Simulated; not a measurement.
## Pb, bcc: geometry optimisation

Method: DFT, LDA (PW92), plane waves (420 eV) with PAW, scalar-relativistic. (PAW data from PBE, frozen cores regenerated.)

k-point mesh 11×11×11, Fermi-Dirac smearing 0.1 eV, no spin polarisation. Cell and atoms relax.

Starting structure:

```yaml
crystal:
  lattice:
    - [-1.96461, 1.96461, 1.96461]
    - [1.96461, -1.96461, 1.96461]
    - [1.96461, 1.96461, -1.96461]
  atoms:
    - { symbol: Pb, position: [0.00000, 0.00000, 0.00000] }
```

**Question.** The pressure at the start is -2.2 GPa. By how much does the volume change?

**Answer.** From 30.33 to 28.95 Å³ per atom, -4.6 %. The final cell has a = 3.869 Å.

**Question.** How much energy does the relaxation gain?

**Answer.** 9.8 meV per atom.

Path of the relaxation (the plane waves are chosen anew near the end, which can shift the energy a little):

```csv
step,E − E(final) (meV/atom),V (Å³/atom),P (GPa),max force (eV/Å)
0,9.77,30.331,-2.16,0.000
1,-0.16,28.890,0.10,0.000
2,-0.16,28.951,-0.01,0.000
3,0.00,28.951,-0.01,0.000
```

Timing: the run behind this took 1.6 s (wall time) on 2 threads (processor not recorded). The program was a development build.
